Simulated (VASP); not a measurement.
From an unnamed-code input to VASP: MgSe (strained zincblende)

Unnamed-code input

```yaml
crystal:
  lattice:
    - [0.0, 2.9336960292, 3.0265581278]
    - [2.9336960292, 0.0, 3.0265581278]
    - [2.9336960292, 2.9336960292, 0.0]
  atoms:
    - { symbol: Mg, position: [0.0, 0.0, 0.0] }
    - { symbol: Se, position: [0.25, 0.25, 0.25] }
kpoints:
  mp_grid: { grid: [8, 8, 8] }
  band_path:
    path:
      - [0.0, 0.0, 0.0]
      - [-0.5, -0.5, 0.0]
      - [-0.375, -0.375, 0.25]
      - [-0.375, 0.0, 0.375]
      - [0.0, 0.0, 0.5]
      - [-0.5, -0.25, 0.25]
    npoints: 1
hamiltonian:
  xc: r2scan
scf:
  occupations: { method: fixed }
  n_extra_bands: 4
output:
  forces: true
  stress: true
  eigenvalues: true
```

Task: Which VASP files do the same job?

Result: 

INCAR

```
PREC = Accurate
ISMEAR = 0
IBRION = -1
LREAL = .FALSE.
LCHARG = .FALSE.
ISIF = 2
LWAVE = .FALSE.
NELM = 120
NSW = 0
LASPH = .TRUE.
NBANDS = 11
ENCUT = 520
METAGGA = R2SCAN
SIGMA = 0.01
EDIFF = 1E-7
ALGO = Normal
```

KPOINTS

```
KPOINTS created by Atomic Simulation Environment
0
Gamma
8 8 8
0 0 0
```

KPOINTS_OPT

```
special points
6
Reciprocal
0.0000000000 0.0000000000 0.0000000000 1
-0.5000000000 -0.5000000000 0.0000000000 1
-0.3750000000 -0.3750000000 0.2500000000 1
-0.3750000000 0.0000000000 0.3750000000 1
0.0000000000 0.0000000000 0.5000000000 1
-0.5000000000 -0.2500000000 0.2500000000 1
```

POSCAR

```
Mg Se
 1.0000000000000000
     0.0000000000000000    2.9336960292000001    3.0265581278000000
     2.9336960292000001    0.0000000000000000    3.0265581278000000
     2.9336960292000001    2.9336960292000001    0.0000000000000000
 Mg  Se
   1   1
Cartesian
  0.0000000000000000  0.0000000000000000  0.0000000000000000
  1.4668480146000000  1.4668480146000000  1.5132790639000000
```

VASP ran with the recommended PBE PAW datasets (8 valence electrons in the cell). Other inputs would serve too.

|  | unnamed code | VASP |
| --- | --- | --- |
| gap between bands v and c | 3.34 eV | 3.33 eV |
| least direct gap | 3.34 eV | 3.33 eV |
| pressure | 0.4 GPa | 0.2 GPa |

Each program uses its own PAW datasets. VASP's cell holds 8 valence electrons and the unnamed code's 26. The unnamed code's stress includes a Pulay correction; VASP's doesn't.

The r2SCAN single point behind this (2 atoms in its input) took 35 s of wall time on one MPI rank of Intel Xeon 6975P-C. Launch command: `mpirun -np 1 vasp_std`. The host was shared with other jobs, which can slow a run.
